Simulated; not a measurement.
A run on AlB2Sb3, ordered on the zincblende lattice (P3m1) with 6 atoms a cell left the output below. The geometry is the r2SCAN minimum.

The cell given to it:
```xyz
6
Lattice="3.9104 0.0000 0.0000 -1.9552 3.3865 0.0000 0.0000 0.0000 9.8253" Properties=species:S:1:pos:R:3 pbc="T T T"
B     0.0000    0.0000   -0.1308
B     1.9552    1.1288    6.7135
Al    0.0000    2.2577    3.3091
Sb    1.9552    1.1288    8.9891
Sb    0.0000    2.2577    5.9820
Sb    0.0000    0.0000    2.1567
```

The log, with set-up remarks and timings taken out:
```
scf.n_extra_bands = 5 over 27 filled bands (N_el = 54.0): the run solves 32 bands
Pseudopotential: B, paw, valence charge 3, recommended cutoff 420 eV (normal)
Pseudopotential: Al, paw, valence charge 3, recommended cutoff 420 eV (normal)
Pseudopotential: Sb, paw, valence charge 15, recommended cutoff 420 eV (normal)
Functional definition: HSE06
Crystal: 6 atoms, lattice volume = 130.115 Å³
Basis set: ecut = 420 eV, 2541 PW (Γ)
Bands: 32, of which v1, the nominal top of the filled ones, is band 27 counted from 1 (26 counted from 0)
Symmetry: 6 space group operations
Space group: P3m1 (ITA 156)
k-points: 14 of 72 (time reversal used)
Exchange kernel: α = 0.2500, screened, ω = 0.2079 Å⁻¹, Wigner–Seitz truncation, v(0) = 1046.0766 eV·Å³, q-mesh 6×6×2
preconditioner: auto → none  [insulator: Δε(μ)=0.465 eV  σ=0.020 eV  ℏωp=15.9 eV]
hybrid outer 1: dexx = +1.540e-2 eV, tail = 7.28e-5 eV
hybrid outer 2: dexx = +9.077e-7 eV, tail = 1.15e-8 eV, Δε = 1.39e-3 eV, ΔF = 4.95e-3 eV/Å
NSCF: frozen V_eff on 7 k-points
hybrid SCF converged: 2 outer / 14 inner (+10 warm-up)
Free energy (F): -20314.276316 eV
Fermi energy:    9.358117 eV
--- Forces (eV/Å), atoms counted from 1 ---
  atom   1  B       0.00000      0.00000    -0.00899
  atom   2  B       0.00000      0.00000    -0.03117
  atom   3  Al      0.00000      0.00000    -0.01307
  atom   4  Sb      0.00000      0.00000      0.01546
  atom   5  Sb      0.00000      0.00000      0.10026
  atom   6  Sb      0.00000      0.00000    -0.06251
--- Stress (GPa, compression-positive) ---
       -0.988232       0.000000       0.000000
        0.000000      -0.988232       0.000000
        0.000000       0.000000      -0.963007
  P = ⅓ Tr σ = -0.9798 GPa (-9.798 kbar)
--- Band table (eV; the first three rows and the last of 14) ---
  k-point 0: bands = […, 6.6061, 7.3720, 7.3720, 8.1247, 9.1313, 9.1313, 9.7886, 10.0053, 11.2931, 11.7691, …]
  k-point 1: bands = […, 6.5783, 6.5783, 7.4583, 7.4583, 8.9834, 8.9834, 9.7852, 10.3234, 11.8518, 12.1146, …]
  k-point 2: bands = […, 5.5209, 5.9537, 6.8369, 6.9570, 7.7627, 8.4359, 10.6990, 10.9074, 11.4811, 12.3306, …]
  k-point 13: bands = […, 3.5148, 3.8228, 4.2580, 5.1265, 5.1412, 5.3633, 11.6924, 11.8991, 12.3536, 12.8315, …]
```

The file bands.tsv (bands near the Fermi energy, numbered from 0, rounded):
```tsv
# k_distance	band_22	band_23	band_24	band_25	band_26	band_27	band_28	band_29	band_30
# fermi_ev = 9.358113
# [0, 0, 0] at k_distance = 0.000000
# [0.5, 0, 0] at k_distance = 0.927670
# [0.3333333333, 0.3333333333, 0] at k_distance = 1.463260
# [0, 0, 0.5] at k_distance = 2.581145
# [0.5, 0, 0.5] at k_distance = 3.508814
# [0.3333333333, 0.3333333333, 0.5] at k_distance = 4.044405
# [0, 0.4166666667, 0.25] at k_distance = 4.624337
# levels_relative_to = fermi_ev
0.000	-1.986	-1.986	-1.233	-0.227	-0.227	0.431	0.647	1.935	2.411
0.928	-4.570	-4.371	-3.964	-3.461	-2.157	0.235	0.638	1.458	2.400
1.463	-6.147	-5.527	-3.773	-3.590	-3.298	1.132	1.180	1.434	4.739
2.581	-2.780	-1.900	-1.900	-0.375	-0.375	0.427	0.965	2.494	2.757
3.509	-5.095	-4.541	-3.655	-2.636	-1.951	0.541	0.656	1.593	1.957
4.044	-5.535	-5.100	-4.232	-4.217	-3.995	2.334	2.541	2.995	3.473
4.624	-4.486	-4.283	-3.490	-2.717	-1.952	0.238	0.948	1.046	1.992
```
In order the rows are Γ, M, K, A, L, H, (0, 0.417, 1/4).

Question: Which of these blocks stood in the input: relax, gw, phonons, dielectric, magnetization (spin_orbit)?

Answer: None of them. A single point prints forces and stress when the output block asks for them.

Question: Which k mesh was typed?

Answer: 6×6×2, Γ-centred.

Question: How were the bands filled?

Answer: With smearing of width σ = 0.02 eV (Fermi-Dirac in this run).

Run as `dft run input.yaml --threads 4 --pin off --max-ram 6451MiB --backend cpu --events-out ev --progress --plain --runs-dir out`. Wall time 3.6 min on 4 threads of AMD EPYC (Zen 3) (shared host); peak host memory 2.4 GiB.

Values at 0 K without nuclear motion; spin polarisation is off, and the phase may be a hypothetical one.

Spin-orbit coupling is left out, which matters wherever the heavy atoms make up the band edges.

The stress of a hybrid is loosely converged in these runs.
